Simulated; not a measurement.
Input and command of a calculation (plane waves; scalar-relativistic PAW potentials unless the input names others):

```yaml
crystal:
  lattice:
    - [3.566750433, 0.0, 0.0]
    - [0.0, 3.566750433, 0.0]
    - [0.0, 0.0, 3.566750433]
  atoms:
    - { symbol: Xx, position: [0.0, 0.0, 0.0] }
    - { symbol: Ni, position: [0.0, 0.5, 0.5], spin: 0.3 }
    - { symbol: Ni, position: [0.5, 0.0, 0.5], spin: 0.3 }
    - { symbol: Ni, position: [0.5, 0.5, 0.0], spin: 0.3 }
basis:
  ecutwfc: 420
kpoints:
  mp_grid: { grid: [14, 14, 14] }
hamiltonian:
  xc: pbe
scf:
  occupations: { method: gaussian, width: 0.1 }
  max_iter: 60
output:
  forces: true
  eigenvalues: true
  stress: true
magnetization:
  spin_polarized: true
relax:
  adjacent_minimum: "off"
  f_tol: 0.01
  max_steps: 80
  cell: { stress_tol: 0.05 }
```

```bash
dft run input.yaml --threads 1 --pin off --max-ram 2560MiB --backend cpu --events-out ev --progress --plain --runs-dir out
```

Problem. Will this input run?

Solution. The program refuses it, because of an unknown element (crystal.atoms[0].symbol: "Al" → "Xx"). With the sound run's settings it is accepted.

Abridged log:
```
Error: YAML parse error: error: line 7 column 17: `Xx` is not an element symbol (H … Og, case-exact)
 --> <input>:7:17
  |
5 |     - [0.0, 0.0, 3.566750433]
6 |   atoms:
7 |     - { symbol: Xx, position: [0.0, 0.0, 0.0] }
  |                 ^ `Xx` is not an element symbol (H … Og, case-exact)
8 |     - { symbol: Ni, position: [0.0, 0.5, 0.5], spin: 0.3 }
9 |     - { symbol: Ni, position: [0.5, 0.0, 0.5], spin: 0.3 }
  |
```